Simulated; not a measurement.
# TaN/BP/HfB2: conductance for both polarities, part 4 of 6

Aim: does the conductance of TaN/BP/HfB2 change when the barrier's polarity is reversed? The lower electrode is TaN rock salt(111), the upper one HfB2 AlB2(0001); the barrier is BP zinc blende(111) (whole bilayers). In the first transport cell, after relaxation, the nearest pair of electrode and barrier is Ta–P at 2.54 Å, along the normal, at the lower face and Hf–B at 2.43 Å, along the normal, at the upper one. All share a net of side 3.171 Å, which strains the lower electrode by +1.5 %, the upper one by +0.7 % and the barrier by -1.4 %, against typed lattice constants near PBE's. The first steps treat the bulk electrodes alone.

PBE DFT, plane waves, PAW files (the session's first sound run).

So far, transmission at the Fermi level (a spin, zone mean): step 5 (transmission over a wide range of energy, polarity P face …) 0.00339. Also channels of the lower lead: step 5 1.88.

### Step 6. Conductance, polarity P face on the lower electrode, gap between the electrodes 13.51 Å

Level of this step: PBE DFT, plane waves, PAW files; ballistic transmission by layer matching between semi-infinite leads.

The conductance needs T(E) within ten thermal energies of the Fermi level, on steps under 1.5 kT, and a finer mesh (30×30), since the current can rest on few wavevectors.

input.yaml

```yaml
crystal:
  lattice:
    - [3.171, 0.0, 0.0]
    - [-1.5855, 2.7461665554, 0.0]
    - [0.0, 0.0, 69.3139002744]
  atoms:
    - { symbol: Ta, position: [0.33333333, 0.66666667, 0.1009898443] }
    - { symbol: "N", position: [0.66666667, 0.33333333, 0.119024294] }
    - { symbol: Ta, position: [0.0, 0.0, 0.1370587437] }
    - { symbol: "N", position: [0.33333333, 0.66666667, 0.1550931934] }
    - { symbol: Ta, position: [0.66666667, 0.33333333, 0.173127643] }
    - { symbol: "N", position: [0.0, 0.0, 0.1911620927] }
    - { symbol: Ta, position: [0.33333333, 0.66666667, 0.2091965424] }
    - { symbol: "N", position: [0.66666667, 0.33333333, 0.227230992] }
    - { symbol: Ta, position: [0.0, 0.0, 0.2452654417] }
    - { symbol: "N", position: [0.33333333, 0.66666667, 0.2632998914] }
    - { symbol: Ta, position: [0.66666667, 0.33333333, 0.281334341] }
    - { symbol: "N", position: [0.0, 0.0, 0.2993687907] }
    - { symbol: Ta, position: [0.33333333, 0.66666667, 0.3174032404] }
    - { symbol: "N", position: [0.66666667, 0.33333333, 0.33543769] }
    - { symbol: Ta, position: [0.0, 0.0, 0.3534709437] }
    - { symbol: P, position: [0.0, 0.0, 0.3901772303] }
    - { symbol: B, position: [0.33333333, 0.66666667, 0.4004508003] }
    - { symbol: P, position: [0.33333333, 0.66666667, 0.428841017] }
    - { symbol: B, position: [0.66666667, 0.33333333, 0.4384613964] }
    - { symbol: P, position: [0.66666667, 0.33333333, 0.4670409819] }
    - { symbol: B, position: [0.0, 0.0, 0.4762302975] }
    - { symbol: P, position: [0.0, 0.0, 0.5054283297] }
    - { symbol: B, position: [0.33333333, 0.66666667, 0.5132413121] }
    - { symbol: Hf, position: [0.33333333, 0.66666667, 0.5483160105] }
    - { symbol: B, position: [0.66666667, 0.33333333, 0.5733305989] }
    - { symbol: B, position: [0.0, 0.0, 0.5733305989] }
    - { symbol: Hf, position: [0.33333333, 0.66666667, 0.5983828725] }
    - { symbol: B, position: [0.66666667, 0.33333333, 0.6234351461] }
    - { symbol: B, position: [0.0, 0.0, 0.6234351461] }
    - { symbol: Hf, position: [0.33333333, 0.66666667, 0.6484874197] }
    - { symbol: B, position: [0.66666667, 0.33333333, 0.6735396933] }
    - { symbol: B, position: [0.0, 0.0, 0.6735396933] }
    - { symbol: Hf, position: [0.33333333, 0.66666667, 0.6985919669] }
    - { symbol: B, position: [0.66666667, 0.33333333, 0.7236442405] }
    - { symbol: B, position: [0.0, 0.0, 0.7236442405] }
    - { symbol: Hf, position: [0.33333333, 0.66666667, 0.7486965141] }
    - { symbol: B, position: [0.66666667, 0.33333333, 0.7737487877] }
    - { symbol: B, position: [0.0, 0.0, 0.7737487877] }
    - { symbol: Hf, position: [0.33333333, 0.66666667, 0.7988010613] }
    - { symbol: B, position: [0.66666667, 0.33333333, 0.8238533349] }
    - { symbol: B, position: [0.0, 0.0, 0.8238533349] }
    - { symbol: Hf, position: [0.33333333, 0.66666667, 0.8489056085] }
    - { symbol: B, position: [0.66666667, 0.33333333, 0.8739578821] }
    - { symbol: B, position: [0.0, 0.0, 0.8739578821] }
    - { symbol: Hf, position: [0.33333333, 0.66666667, 0.8990101557] }
kpoints:
  mp_grid: { grid: [12, 12, 1] }
scf:
  occupations: { method: fermi_dirac, width: 0.1 }
  max_iter: 150
hamiltonian:
  xc: pbe
output:
  transmission:
    kmesh: [30, 30]
    e_range: [-0.26, 0.27]
    de: 0.0375
    leads: [[6, 8], [33, 36]]
```

The run is started by

```bash
$ dft run input.yaml --threads 4 --pin off --max-ram 12288MiB --backend cpu --events-out ev --progress --plain --runs-dir out
```

Numbers of over 12 decimals in the logs are rounded to 6 here.

What it wrote:

```text
[...]
Crystal: 45 atoms, lattice volume = 603.592 Å³
Basis set: ecut = 420 eV, 11787 PW (Γ)
Bands: 256, of which v1, the nominal top of the filled ones, is band 211 counted from 1 (210 counted from 0)
Symmetry: 6 space group operations
[...]
k-points: 19 of 144 (time reversal used)
[...]
SCF iter   1: F=—  HF=-213778.712862 eV  |F-HF|=—  |Δ(HF+E_count)|=         —  Δρ=8.68e-3  dr2=6.57e1  ethr=1.77e-3  ⟨swp⟩=8.4  Hψ=24627  notcnv=0  defer=68
[...]
SCF iter  11: F=-213778.115060 eV  HF=-213778.115060 eV  |F-HF|=7.68e-8  |Δ(HF+E_count)|=   1.69e-9  Δρ=1.56e-6  dr2=9.68e-8  ethr=2.38e-11  ⟨swp⟩=16.4  Hψ=18976  notcnv=0
SCF 1 converged in 11 iterations: F = -213778.115060 eV  dr2 = 9.68e-8
[...]
transmission: 477 of 4732 steps passed
transmission: 949 of 4732 steps passed
[...]
transmission: 4732 of 4732 steps passed
SCF converged after 11 iterations
Free energy (F): -213778.115060 eV
[...]
Internal energy: -213777.692988 eV  (E = F + TS)
E sigma→0 (E₀):  -213777.904024 eV
Entropy (-TS):   -0.422072 eV (-9.379 meV/atom)
Fermi energy:    14.275900 eV
[...]
--- Band table (eV; the first three rows and the last of 19) ---
  k-point 0: bands = [... 207 lower, 13.9247, 14.1403, 14.3414, 14.4271, 14.4271, 14.5196, 14.5196, 14.5368, ... 41 higher]
  k-point 1: bands = [... 207 lower, 13.9638, 14.0242, 14.1522, 14.2709, 14.3587, 14.3891, 14.4613, 14.5729, ... 41 higher]
  k-point 2: bands = [... 207 lower, 13.7934, 13.7974, 13.8606, 13.8852, 14.0840, 14.1109, 14.2511, 14.3576, ... 41 higher]
  k-point 18: bands = [... 207 lower, 13.9476, 13.9559, 14.2455, 14.4392, 14.4580, 14.4580, 14.6003, 14.6317, ... 41 higher]
--- Transmission ---
  basis      : 85 plane waves across, 52 finite elements along
  points     : 91, standing for a mesh of 30 x 30
  filling    : by the input's occupations and mesh, since the crystals that have channels conduct as metals do. If one of these is a semiconductor, that mesh has misplaced its level
[...]
filled         : 9.4 meV over the level at which it is neutral
    channels       : 1.846667e0 a spin
    conductance    : 1.6415e15 S/m² at 300 K; may be off by some 0.0 % by where its bands' edges are placed, 2.7 % from the k-mesh, 0.0 % from the distance to neutral
[...]
filled         : 45.4 meV under the level at which it is neutral
    channels       : 3.144444e-1 a spin
[...]
slowest decay  : 0.0244 /Å at (0.4000, 0.1333)
  junction   : crystal 0 to crystal 1, 16.89 to 46.86 Å
    transmission   : 9.385305e-3 a spin
    conductance    : 9.0461e12 S/m² at 300 K (1.4306e13 on every other point, 9.4814e12 on every other energy)
    error estimate : 4.8 % from the energy spacing and 0.1 % from band edges of the leads and from resonances (wavevectors taken as independent; lower de), 78.0 % from the k-mesh, 99.6 % from the steps of its leads' Hamiltonians or their offsets (lay more layers), 13.8 % from the distance to neutral
    resistance     : 1.0847e-1 Ω µm² beyond half of each lead's own
```

Run time: 5.6 min. Hardware: 4 threads of Arm Neoverse V1, shared host; peak memory 4.4 GiB.

Numbers from this step:

```
transmission at the Fermi level (a spin, zone mean) : 0.009385
channels of the lower lead                          : 1.847
channels of the upper lead                          : 0.3144
ballistic conductance of the lower lead             : 1.64e15 S/m²
ballistic conductance of the upper lead             : 2.83e14 S/m²
junction conductance                                : 9.05e12 S/m²
error estimates by source, in the log's order       : 4.8, 0.1, 78, 99.6, 13.8 %
resistance-area product beyond the leads            : 0.1085 Ω um²
```

One spin. Transmission, zone mean against energy, zero at the Fermi level:

```
energy (eV)  transmission, zone mean
     -0.260                  0.00279
     -0.223                  0.00342
     -0.185                  0.00424
     -0.147                  0.00793
     -0.110                  0.00749
     -0.072                   0.0105
     -0.035                   0.0107
      0.003                  0.00939
      0.040                  0.00979
      0.077                   0.0128
      0.115                   0.0182
      0.152                   0.0222
      0.190                   0.0204
      0.228                   0.0144
      0.265                  0.00915
```

One spin. The open channels, zone mean by energy, zero at the Fermi level:

```
energy (eV)  lower lead  upper lead
     -0.260        1.87       0.194
     -0.223        1.87       0.201
     -0.185        1.83       0.241
     -0.147        1.79       0.268
     -0.110        1.81       0.308
     -0.072        1.86       0.341
     -0.035        1.87       0.314
      0.003        1.85       0.314
      0.040        1.85       0.328
      0.077        1.81       0.354
      0.115        1.86       0.408
      0.152        1.96       0.414
      0.190        1.93       0.403
      0.228        1.88        0.43
      0.265        1.90       0.497
```

Transmission over k1 and k2. At 0.0025 eV from the Fermi level; zeros and values more than six decades under the largest are shown at that floor.

log10 of the mean of each cell; the least values stand at a floor. Values, 12 rows by 16 columns:
```
-6.3 -6.3 -6.3 -2.8 -2.5 -2.6 -6.3 -6.3 -6.3 -6.3 -3.9 -2.9 -6.3 -3.0 -3.4 -4.6
-4.1 -6.3 -6.3 -6.3 -3.2 -2.6 -6.3 -6.3 -6.3 -6.3 -3.8 -2.9 -6.3 -6.3 -4.0 -2.9
-2.3 -3.2 -6.3 -6.3 -6.3 -1.1 -0.9 -6.3 -6.3 -6.3 -4.4 -2.3 -4.5 -6.3 -6.3 -6.3
-2.3 -2.7 -2.6 -1.4 -6.3 -6.3 -1.2 -6.3 -6.3 -6.3 -1.4 -2.5 -2.4 -2.6 -3.3 -2.9
-6.3 -6.3 -6.3 -1.0 -1.1 -1.4 -2.0 -1.7 -2.1 -1.3 -0.8 -1.8 -6.3 -6.3 -6.0 -5.2
-6.3 -6.3 -6.3 -6.3 -6.3 -3.0 -1.9 -1.6 -1.6 -1.8 -3.1 -6.3 -6.3 -6.3 -6.3 -6.3
-6.3 -6.3 -6.3 -6.3 -6.3 -6.3 -1.5 -1.7 -1.7 -1.7 -2.0 -1.5 -6.3 -6.3 -6.3 -6.3
-3.7 -4.0 -3.7 -4.0 -3.4 -1.1 -0.8 -6.3 -2.4 -2.0 -3.4 -1.5 -0.9 -1.3 -3.1 -4.2
-2.5 -3.3 -3.1 -2.4 -2.5 -2.5 -6.3 -6.3 -6.3 -1.4 -1.2 -6.3 -6.3 -3.6 -2.7 -2.3
-2.5 -3.9 -6.3 -6.3 -2.8 -2.5 -6.3 -6.3 -6.3 -6.3 -0.9 -1.8 -6.3 -6.3 -6.3 -2.8
-3.9 -3.4 -3.8 -6.3 -3.7 -3.3 -5.5 -6.3 -6.3 -6.3 -3.2 -2.5 -4.0 -6.3 -6.3 -6.3
-6.3 -4.7 -3.0 -2.6 -2.9 -2.6 -5.5 -6.3 -6.3 -6.3 -4.0 -2.3 -2.4 -2.8 -6.3 -6.3
```
Columns: k1 (b1) from -0.5 to 0.467; rows upwards: k2 (b2) from -0.5 to 0.467.

G = 9.0e12 S/m² (1/G = 0.111 Ω µm²). The largest error estimate is 100 %, from the leads' potential steps. In the worse lead the potential repeats within 44 meV, which the program flags as too much for a lead, so G carries that doubt. By hand, Landauer's formula with T at one energy: G = (e²/h) ΣT / A = 3.874e-5 S × 0.0188 / 8.708 Å² = 8.4e12 S/m², with T summed over both spins. The printed value averages T over the Fermi window and is 1.1 times this.

### Step 7. Relaxing the interfaces, box 38.3 Å, polarity B face on the lower electrode

This step: PBE DFT, plane waves, PAW files.

System of this step: TaN/BP/HfB2. The cell holds 18 atoms: 2 N, 2 Ta, 8 B, 4 P and 2 Hf. Its edges and angles: a = 3.171 Å, b = 3.171 Å, c = 38.325 Å, α = 90.0°, β = 90.0°, γ = 120.0°. Vacuum lies along c.

The new interface needs a relaxation of its own, since bond lengths at the faces set the dipole and the overlap. A short slab in vacuum serves: only the barrier and the layers next to it are taken over, and later cells can add or drop layers in the barrier's middle. The dipole correction removes the field that unlike faces would set up across the vacuum.

input.yaml

```yaml
crystal:
  lattice:
    - [3.171, 0.0, 0.0]
    - [-1.5855, 2.7461665554, 0.0]
    - [0.0, 0.0, 38.3249912325]
  atoms:
    - { symbol: "N", position: [0.0, 0.0, 0.2087410784] }
    - { symbol: Ta, position: [0.33333333, 0.66666667, 0.2416938904] }
    - { symbol: "N", position: [0.66666667, 0.33333333, 0.2746467024] }
    - { symbol: Ta, position: [0.0, 0.0, 0.3075995144] }
    - { symbol: B, position: [0.33333333, 0.66666667, 0.35540214] }
    - { symbol: P, position: [0.0, 0.0, 0.3727108646] }
    - { symbol: B, position: [0.0, 0.0, 0.4246370383] }
    - { symbol: P, position: [0.66666667, 0.33333333, 0.4419457629] }
    - { symbol: B, position: [0.66666667, 0.33333333, 0.4938719367] }
    - { symbol: P, position: [0.33333333, 0.66666667, 0.5111806613] }
    - { symbol: B, position: [0.33333333, 0.66666667, 0.563106835] }
    - { symbol: P, position: [0.0, 0.0, 0.5804155596] }
    - { symbol: Hf, position: [0.0, 0.0, 0.6553014215] }
    - { symbol: B, position: [0.33333333, 0.66666667, 0.7006205882] }
    - { symbol: B, position: [0.66666667, 0.33333333, 0.7006205882] }
    - { symbol: Hf, position: [0.0, 0.0, 0.7459397549] }
    - { symbol: B, position: [0.33333333, 0.66666667, 0.7912589216] }
    - { symbol: B, position: [0.66666667, 0.33333333, 0.7912589216] }
kpoints:
  mp_grid: { grid: [8, 8, 1] }
scf:
  occupations: { method: fermi_dirac, width: 0.1 }
  max_iter: 150
hamiltonian:
  xc: pbe
efield:
  axis: 3
  dipole_correction: true
relax:
  f_tol: 0.04
  max_steps: 90
output:
  forces: true
```

What it wrote:

```text
[...]
Crystal: 18 atoms, lattice volume = 333.738 Å³
Basis set: ecut = 420 eV, 6537 PW (Γ), exchange–correlation on 48×48×540 points (8 copies of the dense FFT grid, shifted against one another)
Bands: 84, of which v1, the nominal top of the filled ones, is band 66 counted from 1 (65 counted from 0)
Symmetry: 6 space group operations
[...]
k-points: 10 of 64 (time reversal used)
[...]
SCF iter   1: F=—  HF=-56352.846665 eV  |F-HF|=—  |Δ(HF+E_count)|=         —  Δρ=1.02e-2  dr2=2.99e1  ethr=1.77e-3  p=0.074 e·Å  D=4.01e-2 V/Å  ΔV_dip=-1.54 eV  dr2_dipole=3.05e1  V_vac-E_F(+/−)=5.58/7.10 eV  ⟨swp⟩=8.7  Hψ=4359  notcnv=0  defer=13
[...]
SCF iter  11: F=-56352.418203 eV  HF=-56352.418214 eV  |F-HF|=1.09e-5  |Δ(HF+E_count)|=   8.61e-7  Δρ=4.77e-6  dr2=5.28e-6  ethr=2.28e-8  p=0.053 e·Å  D=2.88e-2 V/Å  ΔV_dip=-1.11 eV  dr2_dipole=5.76e-6  V_vac-E_F(+/−)=6.22/7.33 eV  ⟨swp⟩=2.2  Hψ=2290  notcnv=0
SCF 1 converged in 11 iterations: F = -56352.418203 eV  dr2 = 5.28e-6
[...]
relax step   1: F+E_penalty+E_count = -56352.41820332 eV  Δ(F+E_penalty+E_count) = +0.000e0 eV  max|allowed force component| = 4.939e0 eV/Å  Δτ_max = 0.0000 Å  (11 SCF iters, dr2 threshold 4.00e-5 eV, accepted)
[...]
SCF iter   6: F=-56353.555914 eV  HF=-56353.555932 eV  |F-HF|=1.76e-5  |Δ(HF+E_count)|=   2.08e-5  Δρ=4.73e-5  dr2=2.98e-5  ethr=7.58e-8  p=-0.019 e·Å  D=-1.01e-2 V/Å  ΔV_dip=0.39 eV  dr2_dipole=1.75e-7  V_vac-E_F(+/−)=6.10/5.72 eV  ⟨swp⟩=3.7  Hψ=3574  notcnv=0
SCF 2 converged in 6 iterations: F = -56353.555914 eV  dr2 = 2.98e-5
[...]
relax step   2: F+E_penalty+E_count = -56353.55591443 eV  Δ(F+E_penalty+E_count) = -1.138e0 eV  max|allowed force component| = 1.222e0 eV/Å  Δτ_max = 0.1914 Å  (6 SCF iters, dr2 threshold 1.00e-4 eV, accepted)
SCF iter   1: F=—  HF=-56354.001432 eV  |F-HF|=—  |Δ(HF+E_count)|=         —  Δρ=1.60e-2  dr2=9.51e0  ethr=3.10e-3  p=-0.019 e·Å  D=-1.01e-2 V/Å  ΔV_dip=0.39 eV  dr2_dipole=1.60e0  V_vac-E_F(+/−)=6.15/5.76 eV  ⟨swp⟩=5.2  Hψ=2642  notcnv=0  defer=24
[...]
SCF iter   7: F=-56353.677332 eV  HF=-56353.677400 eV  |F-HF|=6.83e-5  |Δ(HF+E_count)|=   5.77e-6  Δρ=7.93e-5  dr2=6.15e-5  ethr=7.07e-8  p=-0.032 e·Å  D=-1.76e-2 V/Å  ΔV_dip=0.68 eV  dr2_dipole=2.99e-5  V_vac-E_F(+/−)=6.01/5.34 eV  ⟨swp⟩=4.0  Hψ=3764  notcnv=0
SCF 3 converged in 7 iterations: F = -56353.677332 eV  dr2 = 6.15e-5
relax step   3: F+E_penalty+E_count = -56353.67733195 eV  Δ(F+E_penalty+E_count) = -1.214e-1 eV  max|allowed force component| = 4.343e-1 eV/Å  Δτ_max = 0.1913 Å  (7 SCF iters, dr2 threshold 9.34e-5 eV, accepted)
[...]
relax step   4: F+E_penalty+E_count = -56353.69590892 eV  Δ(F+E_penalty+E_count) = -1.858e-2 eV  max|allowed force component| = 1.123e-1 eV/Å  Δτ_max = 0.0477 Å  (6 SCF iters, dr2 threshold 1.18e-5 eV, accepted)
[...]
relax step   5: F+E_penalty+E_count = -56353.69678048 eV  Δ(F+E_penalty+E_count) = -8.716e-4 eV  max|allowed force component| = 5.371e-2 eV/Å  Δτ_max = 0.0076 Å  (7 SCF iters, accepted)
SCF iter   1: F=—  HF=-56353.697085 eV  |F-HF|=—  |Δ(HF+E_count)|=         —  Δρ=1.22e-4  dr2=4.17e-4  ethr=1.45e-6  p=-0.033 e·Å  D=-1.79e-2 V/Å  ΔV_dip=0.69 eV  dr2_dipole=2.48e-4  V_vac-E_F(+/−)=6.02/5.34 eV  ⟨swp⟩=2.0  Hψ=1518  notcnv=0  defer=29
[...]
SCF iter   5: F=-56353.696909 eV  HF=-56353.696909 eV  |F-HF|=5.57e-9  |Δ(HF+E_count)|=   1.65e-8  Δρ=1.31e-6  dr2=1.61e-8  ethr=7.58e-11  p=-0.033 e·Å  D=-1.80e-2 V/Å  ΔV_dip=0.69 eV  dr2_dipole=1.02e-8  V_vac-E_F(+/−)=6.02/5.33 eV  ⟨swp⟩=5.7  Hψ=3251  notcnv=0
SCF 6 converged in 5 iterations: F = -56353.696909 eV  dr2 = 1.61e-8
relax step   6: F+E_penalty+E_count = -56353.69690918 eV  Δ(F+E_penalty+E_count) = -1.287e-4 eV  max|allowed force component| = 3.335e-3 eV/Å  Δτ_max = 0.0025 Å  (5 SCF iters, accepted)
SCF converged after 5 iterations
Free energy (F): -56353.696909 eV
[...]
Internal energy: -56353.517501 eV  (E = F + TS)
E sigma→0 (E₀):  -56353.607205 eV
Entropy (-TS):   -0.179408 eV (-9.967 meV/atom)
Fermi energy:    6.661211 eV
Dipole field:    D = -0.017936 V/Å  (p = -0.033081 e·Å, saw-weighted, corrected)
Work function:   Φ+ = 6.0220 eV   Φ− = 5.3346 eV
[...]
--- Forces (eV/Å), atoms counted from 1 ---
  atom   1  N      0.00000000     0.00000000    -0.00121446
  atom   2  Ta     0.00000000     0.00000000     0.00127210
  atom   3  N     -0.00000000    -0.00000000     0.00333298
  atom   4  Ta     0.00000000     0.00000000    -0.00135770
  atom   5  B      0.00000000     0.00000000    -0.00081977
  atom   6  P     -0.00000000    -0.00000000    -0.00089892
  atom   7  B      0.00000000     0.00000000    -0.00012738
  atom   8  P      0.00000000    -0.00000000    -0.00064787
  atom   9  B      0.00000000     0.00000000     0.00019766
  atom  10  P      0.00000000    -0.00000000     0.00079438
  atom  11  B      0.00000000     0.00000000     0.00001210
  atom  12  P     -0.00000000    -0.00000000    -0.00038801
  atom  13  Hf    -0.00000000    -0.00000000    -0.00004305
  atom  14  B     -0.00000000    -0.00000000    -0.00003893
  atom  15  B      0.00000000     0.00000000     0.00031162
  atom  16  Hf     0.00000000     0.00000000    -0.00013682
  atom  17  B     -0.00000000    -0.00000000     0.00002166
  atom  18  B      0.00000000     0.00000000    -0.00029726
  max |Σ_I F_I| component: 2.77e-5 eV/Å
--- Relaxed structure (6 steps of the walk, 6 accepted, 0 SCFs on fresh bases) ---
  F+E_penalty+E_count = -56353.69690918 eV   max|allowed force component| = 3.335e-3 eV/Å
  atoms:
    - { symbol: N, position: [2.7212812520676166e-17, -1.80468350671464e-17, 0.218296] }
    - { symbol: Ta, position: [0.333333, 0.666667, 0.241176] }
    - { symbol: N, position: [0.666667, 0.333333, 0.275828] }
    - { symbol: Ta, position: [1.6311351148535796e-17, -1.80468350671464e-17, 0.309030] }
    - { symbol: B, position: [0.333333, 0.666667, 0.355097] }
    - { symbol: P, position: [1.800374793171033e-17, -1.8046835067146403e-17, 0.375403] }
    - { symbol: B, position: [1.7421929882577027e-17, -1.80468350671464e-17, 0.426895] }
    - { symbol: P, position: [0.666667, 0.333333, 0.444135] }
    - { symbol: B, position: [0.666667, 0.333333, 0.495487] }
    - { symbol: P, position: [0.333333, 0.666667, 0.512943] }
    - { symbol: B, position: [0.333333, 0.666667, 0.564225] }
    - { symbol: P, position: [1.66268592588364e-17, -1.8046835067146403e-17, 0.582081] }
    - { symbol: Hf, position: [9.732130057100803e-18, -1.8046835067146415e-17, 0.651829] }
    - { symbol: B, position: [0.333333, 0.666667, 0.696905] }
    - { symbol: B, position: [0.666667, 0.333333, 0.696971] }
    - { symbol: Hf, position: [1.100926794989431e-17, -1.8046835067146418e-17, 0.743419] }
    - { symbol: B, position: [0.333333, 0.666667, 0.785604] }
    - { symbol: B, position: [0.666667, 0.333333, 0.785629] }
```

It took 39 s on 4 threads; peak memory 1 GiB.

Relaxation path:

```
step  energy less that of the first step (eV)  largest force component (eV/Å)
   1                                   0.0000                          4.9388
   2                                  -1.1377                          1.2224
   3                                  -1.2591                          0.4343
   4                                  -1.2777                          0.1123
   5                                  -1.2786                          0.0537
   6                                  -1.2787                          0.0033
```

The run keeps the 6 symmetry operations that it works with, so distortions that break them were not tested.

The atoms that moved most (Å):

```
atom     dx     dy      dz  length
  N1  0.000  0.000   0.366   0.366
 B17  0.000  0.000  -0.217   0.217
 B18  0.000  0.000  -0.216   0.216
 B14  0.000  0.000  -0.142   0.142
 B15  0.000  0.000  -0.140   0.140
Hf13  0.000  0.000  -0.133   0.133
  P6  0.000  0.000   0.103   0.103
Hf16  0.000  0.000  -0.097   0.097
```

Numbers from this step:

| Property | Result |
| --- | --- |
| free energy | -56353.6969 eV |
| Fermi energy | 6.661 eV |
| work function, upper face | 6.022 eV |
| work function, lower face | 5.335 eV |
| dipole moment | -0.03308 e·Å |
| dipole field | -0.01794 V/Å |

The largest force component on a free atom ends at 0.0033 eV/Å. The work functions of the outer faces are 5.33 and 6.02 eV.

(Part 4 of 6 ends here.)

[Logs are printed without paths, hosts, clocks, repeated set-up lines and the standing remarks that a program may print on its own settings, such as how far it seeks lower states.]

[Hosts, paths, dates, database ids (printed as entryN), source tags and the programs' standing remarks are cut or masked in the printed files.]
